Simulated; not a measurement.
**Relaxing Co3C**

All numbers below come from DFT PBE, scalar-relativistic, plane waves, PAW. Cutoff 420 eV, Γ-centred k mesh, Gaussian smearing, collinear spin, first started from parallel moments.

The start puts Co3C on the Cu3Au (L1_2) structure type (Pm-3m, No. 221), with C in place of Au, Co in place of Cu, at a guessed volume.

```
CELL_PARAMETERS angstrom
3.31046 0.00000 0.00000
0.00000 3.31046 0.00000
0.00000 0.00000 3.31046
ATOMIC_POSITIONS crystal
Co 0.00000 0.50000 0.50000
Co 0.50000 0.00000 0.50000
Co 0.50000 0.50000 0.00000
C 0.00000 0.00000 0.00000
```

Cell and atoms relax at zero pressure; the relaxation can't lower the symmetry of the start.

Energies over the elements count from the elements' standard structures at the same level, with no empirical corrections.

Question: What does it relax into?

Answer: It keeps Pm-3m (No. 221). The result has the Cu3Au (L1_2) structure. Conventional cell: a = 3.322 Å. Co has 4 C at 2.35 Å and 8 Co at 2.35 Å; around C lie 12 Co at 2.35 Å.

```xyz
4
Lattice="3.3215 0.0000 0.0000 0.0000 3.3215 0.0000 0.0000 0.0000 3.3215" Properties=species:S:1:pos:R:3 pbc="T T T"
Co    0.0000    1.6608    1.6608
Co    1.6608    0.0000    1.6608
Co    1.6608    1.6608    0.0000
C     0.0000    0.0000    0.0000
```

Question: What are its volume, energy, gap and moment?

Answer: The volume per atom is 9.16 Å³ and the density is 8.56 g/cm³. The energy over the elements is 0.95 eV/atom and the gap on the 14×14×14 mesh is 0 eV (a metal). The net moment per atom is 0.29 μB and the largest site moment is 0.39 μB.

The final run used a 14×14×14 mesh on its 4-atom cell and 0.10 eV smearing. The k mesh leaves about 4 meV/atom of noise in metals. Symmetry constrained the relaxation, so the result can be a saddle point.

Cost: 2 runs of about 3.2 core-minutes in all, on Intel Xeon Platinum 8259CL (Skylake/Cascade Lake) (shared hosts).